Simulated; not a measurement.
# Al (diamond type): the cost of one run

Program: an electronic-structure code. Level of theory: DFT PBEsol, with the methods named in each step. These are calculated values, not measurements.

### Step 1. The starting structure

It takes space group Fd-3m (No. 227, cubic). Conventional cell: a = 5.483 Å, b = 5.483 Å, c = 5.483 Å, α = 90.00°, β = 90.00°, γ = 90.00°. Al (site symmetry -43m) has 4 Al at 2.37 Å in its first shell of neighbours.

Coordinates:

```cif
data_structure
_symmetry_space_group_name_H-M 'Fd-3m:1'
_symmetry_Int_Tables_number 227
_cell_length_a 5.4830
_cell_length_b 5.4830
_cell_length_c 5.4830
_cell_angle_alpha 90.000
_cell_angle_beta 90.000
_cell_angle_gamma 90.000
_cell_volume 164.84
loop_
_atom_site_label
_atom_site_type_symbol
_atom_site_symmetry_multiplicity
_atom_site_Wyckoff_symbol
_atom_site_fract_x
_atom_site_fract_y
_atom_site_fract_z
_atom_site_occupancy
Al1 Al 8 b 0.00000 0.50000 0.00000 1
```

The file gives the conventional cell by its symmetry; the runs use the cell typed in the input.

Atoms are numbered in the order of the input: Al1, Al2.

### Step 2. Shortest bond scaled by 1, PAW

Input file input.yaml:

```yaml
crystal:
  lattice:
    - [0.0, 2.7415165562, 2.7415165562]
    - [2.7415165562, 0.0, 2.7415165562]
    - [2.7415165562, 2.7415165562, 0.0]
  atoms:
    - { symbol: Al, position: [-0.125, -0.125, -0.125] }
    - { symbol: Al, position: [0.125, 0.125, 0.125] }
kpoints:
  mp_grid: { grid: [10, 10, 10] }
scf:
  occupations: { method: fermi_dirac, width: 0.05 }
hamiltonian:
  xc: pbesol
  pseudopotentials: { kind: paw }
output:
  forces: true
  stress: true
  eigenvalues: true
  populations: true
```

Command:

```
$ dft run input.yaml --threads 1 --pin off --max-ram 2048MiB --backend cpu --events-out ev --progress --plain --runs-dir out
```

Q: Estimate wall time and peak memory on 1 thread of Arm Neoverse V1, shared host.

About 1.8 s, with a peak of 0.27 GiB.
